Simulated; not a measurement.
All numbers below come from an electronic-structure code, DFT PBE, scalar-relativistic, plane waves, PAW. Settings: cutoff 420 eV, Γ-centred meshes spaced at most about 0.3 Å⁻¹, and about 0.25 Å⁻¹ or finer for metals (2π included), Gaussian smearing. No spin polarisation.

Temperature and zero-point effects are left out.

Compare these two cells of Ga2SeS3, each relaxed at this level.

A. Space group P6/mmm (No. 191), hexagonal, a = 6.536 Å, c = 3.276 Å. Ga is surrounded by 6 S at 2.50 Å; Se is surrounded by 2 Se at 3.28 Å and 12 S at 3.66 Å; S has 4 Ga at 2.50 Å, 6 S at 3.27–3.28 Å and 4 Se at 3.66 Å.

B. Space group P4/mmm (No. 123), tetragonal, a = 4.726 Å, c = 7.610 Å. Ga has 1 Se at 2.36 Å, 4 S at 2.77 Å and 1 Ga at 2.90 Å; around Se lie 2 Ga at 2.36 Å; around S on a site of symmetry mmm lie 2 S at 2.36 Å and 4 Ga at 2.77 Å; S on a site of symmetry 4/mmm is surrounded by 4 S at 2.36 Å.

Problem. Which is lower in energy, and by how much?

Solution. B is lower, by 96 meV/atom. A has space group P6/mmm (No. 191), 20.2 Å³/atom and no gap on its mesh; B has space group P4/mmm (No. 123), 28.3 Å³/atom and no gap. The shortest distance is 2.50 Å (Ga–S) in A and 2.36 Å (Ga–Se) in B. B holds S–S nets (shortest 2.36 Å); in A the shortest S–S distance is 3.27 Å. The lower one is the more open, so pressure narrows the difference. Even the lower one lies +0.09 eV/atom against the reference forms of the elements (uncorrected), so neither is stable at this level. Both come from invented guesses. The lowest form computed isn't among them: it has space group R-3m (No. 166), 21.3 Å³/atom and lies 50 meV/atom below the best shown.

Cells relaxed within their symmetry can be saddle points. Some structure types and database cells were kept out of the candidates from the start, so a known form may be missing.
